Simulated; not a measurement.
# P started on a S site in wurtzite CdS, 96 atoms, charge −1

All numbers come from an electronic-structure code (PAW, plane waves, no spin–orbit coupling) at the single k point (¼, ¼, ¼) without its symmetry partners. The atoms were relaxed with PBEsol in a fixed cell; other functionals are single points on those atoms unless said otherwise. The valence top and gap of the host come from its small cell on a dense mesh, with the band extrema sought between the mesh points, lined up by the mean potential, PBEsol gap 1.09 eV, HSE06 gap 2.26 eV. The charge correction uses an assumed dielectric constant of 9.0.

Cell: a = 12.371 Å, b = 14.284 Å, c = 13.421 Å, α = 90.00°, β = 90.00°, γ = 90.00°.

Nearest atoms after relaxation, from the placed atom (for vacancies from the middle of the vacant sites): Cd at 2.45 Å, Cd at 2.45 Å, Cd at 2.45 Å, Cd at 2.45 Å.

Chemical potentials μ are those of reference phases of the elements at zero temperature by the same functional (the usual solids, diamond for C, grey Sn, and the molecules H2, N2, O2, F2, Cl2, Br2 and S8).

```
functional  E(defect) − E(host) − Σ nμ + q·E_VBM (eV)  monopole (eV)  alignment (eV)  formation energy at E_F = VBM (eV)  moment (μB)             wall time, shared host
    PBEsol                                       2.71           0.17           -0.01                                2.87  0 (no spin)  12 s on NVIDIA GB300 (relaxation)
```

Q: Estimate the formation energy and moment that HSE06 gives on these atoms.

A: 3.59 eV at E_F = VBM (3.42 eV before the monopole term 0.17 eV and the alignment 0.00 eV), moment 0 (no spin).

HSE06 one-electron levels near the gap (the ten most localised at most), from the host's valence top, not corrected for the charge's images:

| level (eV) | spin | filling | atoms sharing it | element of the atom with most weight |
| --- | --- | --- | --- | --- |
| -0.29 | both | 2.00 | 63.5 | spread |
| -0.23 | both | 2.00 | 60.2 | spread |
| 0.29 | both | 2.00 | 5.8 | P |
| 0.33 | both | 2.00 | 6.4 | P |
| 0.38 | both | 2.00 | 6.5 | P |

All elements are taken at their own reference at once; growth conditions shift these energies, within the limits that competing phases set.

One k point and a cell of this size can leave errors of several tenths of an eV in such numbers.
